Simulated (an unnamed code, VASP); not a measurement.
# Cross-check of Al16H23ClO35 (hydroxylated alpha-Al2O3(0001) with 1 of its OH changed to Cl) between VASP and the unnamed code

One calculation is typed for both programs; each brings its own data sets. How far apart do they land? The structure shown is the end of the unnamed-code relaxation below. Other levels of theory on this material are compared in a session of their own.

Method: plane waves, with VASP 6.6.1 beside it; PBE with D3(BJ), in the unnamed code.

## Step 1: Starting point

The cell holds 75 atoms: 16 Al, 35 O, 1 Cl and 23 H. Its edges and angles: a = 9.580 Å, b = 9.580 Å, c = 22.300 Å, α = 90.0°, β = 90.0°, γ = 120.0°. It derives from Al2O3 (hydroxylated alpha-Al2O3(0001)). As first built, before any earlier steps moved the atoms or strained the cell (in the runner's words): corundum (0001), 2 x 2 cells, three layers of O, the outer two all OH (lattice constants typed as starting values near PBE's), lower atoms held; 1 top OH groups nearest the cell's middle replaced by Cl, eased by MACE. Vacuum lies along c.

## Step 2: unnamed code: relaxation, PBE with D3(BJ)

The unnamed code runs on its default PAW (the set named soft_2) files.

This run makes the geometry at which the two programs are then compared.

The input, input.yaml:

```yaml
crystal:
  lattice:
    - [9.58, 0.0, 0.0]
    - [-4.79, 8.29652, 0.0]
    - [0.0, 0.0, 22.3]
  atoms:
    - { symbol: Al, position: [0.00466, 0.99967, 0.14506] }
    - { symbol: Al, position: [0.34491, 0.17489, 0.22795] }
    - { symbol: Al, position: [0.17243, 0.33447, 0.1296] }
    - { symbol: Al, position: [0.1777, 0.33637, 0.24527] }
    - { symbol: O, position: [0.16027, 0.99713, 0.08897] }
    - { symbol: O, position: [0.00684, 0.15992, 0.09075] }
    - { symbol: O, position: [0.34593, 0.35099, 0.08852] }
    - { symbol: O, position: [0.50563, 0.17865, 0.28315] }
    - { symbol: O, position: [0.33925, 0.32375, 0.28322] }
    - { symbol: O, position: [0.18866, 0.01419, 0.28263] }
    - { symbol: O, position: [0.02118, 0.34015, 0.18587] }
    - { symbol: O, position: [0.17504, 0.1811, 0.18609] }
    - { symbol: O, position: [0.32952, 0.49576, 0.18589] }
    - { symbol: Al, position: [0.0072, 0.50402, 0.14341] }
    - { symbol: Al, position: [0.32753, 0.66924, 0.22332] }
    - { symbol: Al, position: [0.18068, 0.84177, 0.1301] }
    - { symbol: Al, position: [0.17828, 0.84156, 0.24422] }
    - { symbol: O, position: [0.15963, 0.49363, 0.08782] }
    - { symbol: O, position: [0.02168, 0.67046, 0.08692] }
    - { symbol: O, position: [0.35142, 0.85359, 0.08948] }
    - { symbol: Cl, position: [0.52764, 0.68629, 0.33887] }
    - { symbol: O, position: [0.33779, 0.82077, 0.28023] }
    - { symbol: O, position: [0.19895, 0.51534, 0.28215] }
    - { symbol: O, position: [0.02014, 0.83709, 0.18687] }
    - { symbol: O, position: [0.16848, 0.68066, 0.18494] }
    - { symbol: O, position: [0.33141, 0.99515, 0.18599] }
    - { symbol: Al, position: [0.5093, 0.00478, 0.14351] }
    - { symbol: Al, position: [0.84604, 0.17395, 0.22933] }
    - { symbol: Al, position: [0.67219, 0.33892, 0.12895] }
    - { symbol: Al, position: [0.67956, 0.33456, 0.24232] }
    - { symbol: O, position: [0.66384, 0.00015, 0.08961] }
    - { symbol: O, position: [0.51036, 0.16528, 0.08959] }
    - { symbol: O, position: [0.8434, 0.354, 0.08652] }
    - { symbol: O, position: [0.003, 0.17839, 0.2834] }
    - { symbol: O, position: [0.83825, 0.32466, 0.28289] }
    - { symbol: O, position: [0.68364, 0.01202, 0.28036] }
    - { symbol: O, position: [0.5209, 0.33855, 0.18529] }
    - { symbol: O, position: [0.67626, 0.18392, 0.18532] }
    - { symbol: O, position: [0.83064, 0.4963, 0.18439] }
    - { symbol: Al, position: [0.50269, 0.50417, 0.14446] }
    - { symbol: Al, position: [0.84201, 0.67126, 0.22869] }
    - { symbol: Al, position: [0.67546, 0.84003, 0.1284] }
    - { symbol: Al, position: [0.67716, 0.84045, 0.24357] }
    - { symbol: O, position: [0.65707, 0.49809, 0.08752] }
    - { symbol: O, position: [0.50793, 0.66727, 0.0914] }
    - { symbol: O, position: [0.84665, 0.84777, 0.08921] }
    - { symbol: O, position: [0.0059, 0.67948, 0.28393] }
    - { symbol: O, position: [0.83673, 0.82627, 0.28335] }
    - { symbol: O, position: [0.68837, 0.50659, 0.28206] }
    - { symbol: O, position: [0.51833, 0.83222, 0.18874] }
    - { symbol: O, position: [0.66864, 0.67921, 0.18911] }
    - { symbol: O, position: [0.82916, 0.9911, 0.1868] }
    - { symbol: H, position: [0.10072, 0.95211, 0.05214] }
    - { symbol: H, position: [0.02722, 0.13622, 0.05062] }
    - { symbol: H, position: [0.34563, 0.24834, 0.08789] }
    - { symbol: H, position: [0.49138, 0.21874, 0.32123] }
    - { symbol: H, position: [0.44053, 0.42551, 0.28844] }
    - { symbol: H, position: [0.22825, 0.03949, 0.32331] }
    - { symbol: H, position: [0.11226, 0.45217, 0.0489] }
    - { symbol: H, position: [0.07383, 0.66516, 0.05041] }
    - { symbol: H, position: [0.35782, 0.75476, 0.0872] }
    - { symbol: H, position: [0.44388, 0.91837, 0.2828] }
    - { symbol: H, position: [0.26097, 0.55048, 0.31937] }
    - { symbol: H, position: [0.76923, 0.09854, 0.08726] }
    - { symbol: H, position: [0.52907, 0.13152, 0.05089] }
    - { symbol: H, position: [0.85345, 0.41008, 0.04919] }
    - { symbol: H, position: [0.00498, 0.07754, 0.28639] }
    - { symbol: H, position: [0.93995, 0.4259, 0.28725] }
    - { symbol: H, position: [0.71427, 0.03112, 0.32219] }
    - { symbol: H, position: [0.59222, 0.45573, 0.05152] }
    - { symbol: H, position: [0.51641, 0.64793, 0.04939] }
    - { symbol: H, position: [0.84097, 0.74282, 0.0878] }
    - { symbol: H, position: [0.99693, 0.71584, 0.3235] }
    - { symbol: H, position: [0.78152, 0.77529, 0.32086] }
    - { symbol: H, position: [0.72375, 0.51658, 0.32323] }
kpoints:
  mp_grid: { grid: [1, 1, 1] }
hamiltonian:
  xc: pbe
  dispersion: d3bj
scf:
  occupations: { method: fermi_dirac, width: 0.025 }
output:
  forces: true
relax:
  f_tol: 0.05
  max_steps: 120
  constraints:
    - { sites: [0, 2, 4, 5, 6, 13, 15, 17, 18, 19, 26, 28, 30, 31, 32, 39, 41, 43, 44, 45, 52, 53, 54, 58, 59, 60, 63, 64, 65, 69, 70, 71], fix: xyz }
```

The run is started by

```sh
$ dft run input.yaml --threads 4 --pin off --max-ram 8192MiB --backend cpu --events-out ev --progress --plain --runs-dir out
```

Numbers of over 12 decimals in the logs are rounded to 6 here.

Log:

```text
Engine: dft, aarch64-unknown-linux-gnu
Pseudopotentials: kind: paw
Pseudopotential: Al, paw, valence charge 3, recommended cutoff 420 eV (normal), Al.paw
Pseudopotential: O, paw, valence charge 6, recommended cutoff 420 eV (normal), O.paw
Pseudopotential: Cl, paw, valence charge 7, recommended cutoff 420 eV (normal), Cl.paw
Pseudopotential: H, paw, valence charge 1, recommended cutoff 420 eV (normal), H.paw
Functional definition: PBE
  parameter kappa = 0.804
  parameter beta = 0.066725
  exchange = pbe_x(kappa = kappa, mu = beta*pi^2/3)
  correlation = pbe_c(beta = beta)
Crystal: 75 atoms, lattice volume = 1772.419 Å³
Basis set: ecut = 420 eV, 34605 PW (Γ), exchange–correlation on 144×144×300 points (8 copies of the dense FFT grid, shifted against one another)
Bands: 219, of which v1, the nominal top of the filled ones, is band 144 counted from 1 (143 counted from 0)
Symmetry: 1 space group operations
Space group: P1 (ITA 1), of the structure as read, at distance tolerance 1.2e-4 Å
k-points: 1
Non-local potential: Al, projectors of the file, l = 0: 2, l = 1: 2, l = 2: 1
Non-local potential: O, projectors of the file, l = 0: 2, l = 1: 2, l = 2: 1
Non-local potential: Cl, projectors of the file, l = 0: 2, l = 1: 2, l = 2: 2
Non-local potential: H, projectors of the file, l = 0: 2, l = 1: 1
PAW form: soft (Blöchl's): semilocal exchange-correlation on the pseudo side does not see the compensation charge
PAW one-centre angular grid: Al, 110 points (default); XC on 64 Gauss nodes
PAW one-centre angular grid: O, 110 points (default); XC on 64 Gauss nodes
PAW one-centre angular grid: Cl, 110 points (default); XC on 64 Gauss nodes
PAW one-centre angular grid: H, 110 points (default); XC on 64 Gauss nodes
Initial density: superposition of atomic densities (neutral atoms: chi_scale 0, normalization atom), corrected by the library's trained network
Initial wavefunctions: pseudopotential atomic-orbital guess
Functional: x = pbe(κ = 0.804, μ = 0.219515), c = pbe(β = 0.066725)
SCF iter   1: F=—  HF=-29975.345503 eV  |F-HF|=—  |Δ(HF+E_count)|=         —  Δρ=1.74e-3  dr2=1.19e-1  ethr=1.77e-3  ⟨swp⟩=8.0  Hψ=1100  notcnv=0  defer=52
preconditioner: auto → Resta (q_TF=auto, 2.015 Å⁻¹)  ε∞=1.9  [insulator: Δε(μ)=4.324 eV  Ē_g=15.497 eV  σ=0.025 eV  W_gap=1.00  n_scr=224 (ndim 8)  ℏωp=15.0 eV  f_vac=0.648  D(μ)=0.00/eV (n_scr^D=0)  ε∞_Penn≈1.9  vacuum switching on, ρ_ref=1.7e-2 e/Å³]
SCF iter   2: F=—  HF=-29975.319678 eV  |F-HF|=—  |Δ(HF+E_count)|=   2.58e-2  Δρ=9.13e-4  dr2=1.41e-2  ethr=4.13e-5  ⟨swp⟩=3.0  Hψ=349  notcnv=0  defer=69
SCF iter   3: F=—  HF=-29975.321148 eV  |F-HF|=—  |Δ(HF+E_count)|=   1.47e-3  Δρ=4.24e-4  dr2=2.77e-3  ethr=4.90e-6  ⟨swp⟩=3.0  Hψ=290  notcnv=0  defer=69
SCF iter   4: F=—  HF=-29975.321719 eV  |F-HF|=—  |Δ(HF+E_count)|=   5.71e-4  Δρ=1.73e-4  dr2=3.71e-4  ethr=9.60e-7  ⟨swp⟩=3.0  Hψ=332  notcnv=0  defer=69
SCF iter   5: F=—  HF=-29975.321858 eV  |F-HF|=—  |Δ(HF+E_count)|=   1.39e-4  Δρ=4.17e-5  dr2=2.37e-5  ethr=1.29e-7  ⟨swp⟩=3.0  Hψ=276  notcnv=0  defer=69
SCF iter   6: F=-29975.321862 eV  HF=-29975.321862 eV  |F-HF|=2.49e-7  |Δ(HF+E_count)|=   4.04e-6  Δρ=1.67e-5  dr2=3.30e-6  ethr=8.23e-9  ⟨swp⟩=4.0  Hψ=583  notcnv=0
SCF 1 converged in 6 iterations: F = -29975.321862 eV  dr2 = 3.30e-6
  greatest PAW one-centre occupation: 0.907 electrons in one spin orbital (limit 2), on the Cl atom at site 20 (counted from 0), in its partial waves of l = 0
relax step   1: F+E_penalty+E_count = -29975.32186210 eV  Δ(F+E_penalty+E_count) = +0.000e0 eV  max|allowed force component| = 2.923e-1 eV/Å  Δτ_max = 0.0000 Å  (6 SCF iters, dr2 threshold 6.25e-5 eV, accepted)
Initial density: handed on by an earlier stage of this run
Initial wavefunctions: those handed on with the density
iter 1 solved again at ethr=3.00e-5 eV; its pass at ethr=3.10e-3 eV (dr2=8.64e-2 eV) is discarded
SCF iter   1: F=—  HF=-29975.379407 eV  |F-HF|=—  |Δ(HF+E_count)|=         —  Δρ=2.45e-3  dr2=8.56e-2  ethr=3.00e-5  ⟨swp⟩=2.0  Hψ=662  notcnv=0  defer=70
preconditioner: auto → Resta (q_TF=auto, 2.015 Å⁻¹)  ε∞=1.9  [insulator: Δε(μ)=4.113 eV  Ē_g=15.650 eV  σ=0.025 eV  W_gap=1.00  n_scr=224 (ndim 8)  ℏωp=15.0 eV  f_vac=0.648  D(μ)=0.00/eV (n_scr^D=0)  ε∞_Penn≈1.9  vacuum switching on, ρ_ref=1.8e-2 e/Å³]
SCF iter   2: F=—  HF=-29975.358864 eV  |F-HF|=—  |Δ(HF+E_count)|=   2.05e-2  Δρ=1.13e-3  dr2=9.64e-3  ethr=2.97e-5  ⟨swp⟩=3.0  Hψ=265  notcnv=0  defer=70
SCF iter   3: F=—  HF=-29975.358191 eV  |F-HF|=—  |Δ(HF+E_count)|=   6.73e-4  Δρ=3.43e-4  dr2=1.00e-3  ethr=3.35e-6  ⟨swp⟩=2.0  Hψ=258  notcnv=0  defer=70
SCF iter   4: F=—  HF=-29975.358136 eV  |F-HF|=—  |Δ(HF+E_count)|=   5.56e-5  Δρ=1.21e-4  dr2=1.74e-4  ethr=3.49e-7  ⟨swp⟩=2.0  Hψ=354  notcnv=0  defer=70
[...]
atom  18  O      0.06060687     0.09262120    -0.02515878
  atom  19  O     -0.06666371    -0.01781858    -0.11289530
  atom  20  O      0.15091360    -0.08196564     0.10415066
  atom  21  Cl    -0.00182293     0.00135930    -0.00978885
  atom  22  O      0.00538376     0.00387694    -0.00411358
  atom  23  O      0.02464961     0.00803865    -0.00013072
  atom  24  O      0.00612585    -0.00094610    -0.00060543
  atom  25  O     -0.00192155     0.00759491     0.00559865
  atom  26  O      0.00526779     0.00224802     0.00839602
  atom  27  Al     0.01416170     0.26492812    -0.08381464
  atom  28  Al     0.00976029     0.00036919    -0.02100145
  atom  29  Al    -0.05188261     0.02176568    -0.10864845
  atom  30  Al    -0.00061772    -0.00583519     0.00319517
  atom  31  O     -0.14864800    -0.16973157     0.08274625
  atom  32  O     -0.02332699     0.04123315    -0.06679593
  atom  33  O      0.12124159    -0.10141679    -0.10012777
  atom  34  O      0.00866759    -0.00225714     0.00823429
  atom  35  O     -0.00282165     0.00771351     0.00127201
  atom  36  O     -0.00431464    -0.02124795     0.00791775
  atom  37  O     -0.00004059     0.00043354    -0.00361315
  atom  38  O     -0.00320566     0.00627172     0.00220671
  atom  39  O      0.00499759    -0.00015166     0.00242925
  atom  40  Al     0.28749706    -0.04354426    -0.04672141
  atom  41  Al    -0.00562008    -0.00068918     0.00333871
[...]
atom  68  H      0.00206760    -0.00713758     0.00037862
  atom  69  H     -0.00166251     0.00242974    -0.00198350
  atom  70  H      0.00954715     0.01385564     0.15421348
  atom  71  H      0.04584113     0.03804426     0.13602984
  atom  72  H     -0.04361480     0.04017596    -0.03686835
  atom  73  H      0.00658814     0.00112332    -0.00032275
  atom  74  H      0.01220235    -0.00103177     0.00645100
  atom  75  H      0.00959702    -0.00289267    -0.00347649
  max |Σ_I F_I| component: 1.98e-4 eV/Å
--- Relaxed structure (6 steps of the walk, 6 accepted, 0 SCFs on fresh bases) ---
  F+E_penalty+E_count = -29975.39430308 eV   max|allowed force component| = 3.744e-2 eV/Å
  atoms:
    - { symbol: Al, position: [0.00466, 0.999670, 0.14506] }
    - { symbol: Al, position: [0.343142, 0.172677, 0.227775] }
    - { symbol: Al, position: [0.17243, 0.33447, 0.1296] }
    - { symbol: Al, position: [0.175035, 0.333988, 0.245152] }
    - { symbol: O, position: [0.160270, 0.99713, 0.08897] }
    - { symbol: O, position: [0.00684, 0.15992, 0.090750] }
    - { symbol: O, position: [0.345930, 0.350990, 0.08852] }
    - { symbol: O, position: [0.502858, 0.174749, 0.282380] }
    - { symbol: O, position: [0.335086, 0.320360, 0.283546] }
    - { symbol: O, position: [0.185447, 0.011839, 0.282360] }
    - { symbol: O, position: [0.019851, 0.338635, 0.185467] }
    - { symbol: O, position: [0.174113, 0.180553, 0.185964] }
    - { symbol: O, position: [0.329514, 0.494995, 0.186676] }
    - { symbol: Al, position: [0.0072, 0.504020, 0.14341] }
    - { symbol: Al, position: [0.327792, 0.668767, 0.224506] }
    - { symbol: Al, position: [0.180680, 0.841770, 0.1301] }
    - { symbol: Al, position: [0.174706, 0.839201, 0.244303] }
    - { symbol: O, position: [0.15963, 0.49363, 0.08782] }
    - { symbol: O, position: [0.021680, 0.67046, 0.08692] }
    - { symbol: O, position: [0.351420, 0.853590, 0.08948] }
    - { symbol: Cl, position: [0.520394, 0.679168, 0.328101] }
    - { symbol: O, position: [0.333545, 0.819616, 0.280973] }
    - { symbol: O, position: [0.189212, 0.511606, 0.280784] }
    - { symbol: O, position: [0.019333, 0.836305, 0.186813] }
    - { symbol: O, position: [0.168724, 0.680254, 0.184933] }
    - { symbol: O, position: [0.330262, 0.994157, 0.185892] }
    - { symbol: Al, position: [0.5093, 0.00478, 0.14351] }
    - { symbol: Al, position: [0.844140, 0.172577, 0.229461] }
    - { symbol: Al, position: [0.672190, 0.33892, 0.12895] }
    - { symbol: Al, position: [0.677617, 0.333727, 0.242611] }
    - { symbol: O, position: [0.663840, 0.00015, 0.08961] }
    - { symbol: O, position: [0.510360, 0.16528, 0.08959] }
    - { symbol: O, position: [0.843400, 0.354, 0.08652] }
    - { symbol: O, position: [0.000942036, 0.175842, 0.283113] }
    - { symbol: O, position: [0.837037, 0.324410, 0.282710] }
    - { symbol: O, position: [0.682732, 0.011878, 0.280349] }
    - { symbol: O, position: [0.519803, 0.338023, 0.185513] }
[...]
- { symbol: Al, position: [0.502690, 0.50417, 0.14446] }
    - { symbol: Al, position: [0.840848, 0.669701, 0.228263] }
    - { symbol: Al, position: [0.67546, 0.840030, 0.1284] }
    - { symbol: Al, position: [0.677408, 0.839761, 0.243797] }
[...]
- { symbol: O, position: [0.50793, 0.667270, 0.0914] }
    - { symbol: O, position: [0.84665, 0.847770, 0.08921] }
    - { symbol: O, position: [0.0025591, 0.674055, 0.282954] }
    - { symbol: O, position: [0.841256, 0.828965, 0.282529] }
    - { symbol: O, position: [0.685788, 0.505432, 0.281788] }
    - { symbol: O, position: [0.517172, 0.831610, 0.188877] }
    - { symbol: O, position: [0.669110, 0.679063, 0.188678] }
    - { symbol: O, position: [0.828793, 0.990858, 0.186629] }
    - { symbol: H, position: [0.100720, 0.95211, 0.05214] }
    - { symbol: H, position: [0.02722, 0.13622, 0.050620] }
    - { symbol: H, position: [0.34563, 0.248340, 0.08789] }
    - { symbol: H, position: [0.487176, 0.213981, 0.320310] }
    - { symbol: H, position: [0.435578, 0.422859, 0.288350] }
    - { symbol: H, position: [0.226766, 0.037772, 0.322711] }
    - { symbol: H, position: [0.11226, 0.45217, 0.0489] }
    - { symbol: H, position: [0.07383, 0.66516, 0.05041] }
    - { symbol: H, position: [0.357820, 0.75476, 0.0872] }
    - { symbol: H, position: [0.437323, 0.919887, 0.283795] }
    - { symbol: H, position: [0.240230, 0.542774, 0.319881] }
    - { symbol: H, position: [0.76923, 0.09854, 0.08726] }
    - { symbol: H, position: [0.529070, 0.131520, 0.05089] }
    - { symbol: H, position: [0.85345, 0.41008, 0.04919] }
    - { symbol: H, position: [0.00383153, 0.075236, 0.284833] }
    - { symbol: H, position: [0.939126, 0.426032, 0.285667] }
    - { symbol: H, position: [0.721311, 0.037518, 0.321164] }
    - { symbol: H, position: [0.59222, 0.45573, 0.05152] }
    - { symbol: H, position: [0.51641, 0.64793, 0.04939] }
    - { symbol: H, position: [0.84097, 0.74282, 0.0878] }
    - { symbol: H, position: [0.992782, 0.708581, 0.322658] }
    - { symbol: H, position: [0.792498, 0.781938, 0.320949] }
    - { symbol: H, position: [0.721915, 0.516209, 0.322810] }
```

It took 35 s on 4 threads of Arm Neoverse V2, shared host; peak memory 1.6 GiB.

(Part 1 of 2 ends here.)

[Lines on the potential files, build, host, timing and source positions are cut from VASP's logs without a mark.]

[Logs are printed without paths, hosts, clocks, repeated set-up lines and the standing remarks that a program may print on its own settings, such as how far it seeks lower states.]

[Hosts, paths, dates, database ids (printed as entryN), source tags and the programs' standing remarks are cut or masked in the printed files.]

[VASP runs that did not converge can be left out without a line of their own.]
